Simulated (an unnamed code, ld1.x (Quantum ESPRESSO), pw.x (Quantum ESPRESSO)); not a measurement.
# Equation-of-state test of one RRKJ potential (magnesium (Mg))

* Element: magnesium
* Generator: ld1.x (Quantum ESPRESSO) 7.5
* Type: norm-conserving RRKJ (Kleinman–Bylander form)
* Functional: PBE
* Relativity: scalar-relativistic
* Frozen core: [Ne]
* Valence charge: 2
* Reference configuration: 3s1.5 3p0 (charge +0.5)
* Partial waves: 3p (bound, empty): rc 2.20 bohr; 3d channel at -0.15 Ry: rc 2.55 bohr; 3s (bound): rc 2.75 bohr
* Local potential: the s channel
* Core correction: a·sin(br)/r model core inside 1.20 bohr

Atomic tests: cutoffs needed: 6 Ry and 15 Ry (the cutoffs (Ry, on a coarse ladder) from which the occupation-weighted sum of valence levels, in a spherical-Bessel basis at the reference potential, stays within 10 and 1 mRy of its value at 400 Ry); ghost test: no extra level below or beside the all-electron valence levels (p, d, s, f tested) (spherical-Bessel basis up to 400 Ry, 20 bohr box); largest excitation error: -16 meV (all-electron minus pseudo) for 3s0 3p2, out of 5 test configurations.

Crystal test: fcc Mg in pw.x 7.5, no spin, 13³ k-points, Fermi–Dirac smearing 0.01 Ry, cutoffs 50/200 Ry. The reference is all-electron LAPW (unnamed code) with the same functional, mesh and smearing; V0 and B0 come from Birch–Murnaghan fits to the pressures at five volumes. Errors are pseudo minus all-electron; Δ is the rms difference of the E(V) curves that follow from these fits, minima aligned, over ±6 % about the mean V0. Mesh and smearing are coarse, so the numbers serve the comparison and aren't converged zero-temperature values; the lattice is a test structure that the element need not adopt.

All-electron: a0 = 4.524 Å (V0 = 23.15 Å³/atom), B0 = 35.0 GPa.

Q: How far does the potential miss the all-electron equation of state?

A: mean pressure error (GPa): -1.08; a0 (Å): 4.477; a0 error (%): -1.05; B0 error (%): +3.6; Δ (meV/atom): 5.6. This is a poor potential for the solid.

```csv
V (Å³/atom),P all-electron (GPa),P pseudo (GPa)
22.038,1.91,0.67
22.618,0.86,-0.30
23.198,-0.07,-1.14
23.778,-0.88,-1.88
24.358,-1.60,-2.53
```

Q: At the middle volume, how do free energy and pressure move when the wave cutoff is lowered (ecutrho kept at four times it)?

A:

| cutoff (Ry) | shift of F (meV/atom) | shift of P (GPa) |
| --- | --- | --- |
| 22 | +14.8 | -0.21 |
| 30 | +7.9 | -0.11 |
| 40 | +4.1 | -0.16 |

The run at the middle volume (84 k-points, 7 iterations) took about 8.5 s on one core of a shared host (Neoverse-V1, 32 threads, 247 GiB, load 20).
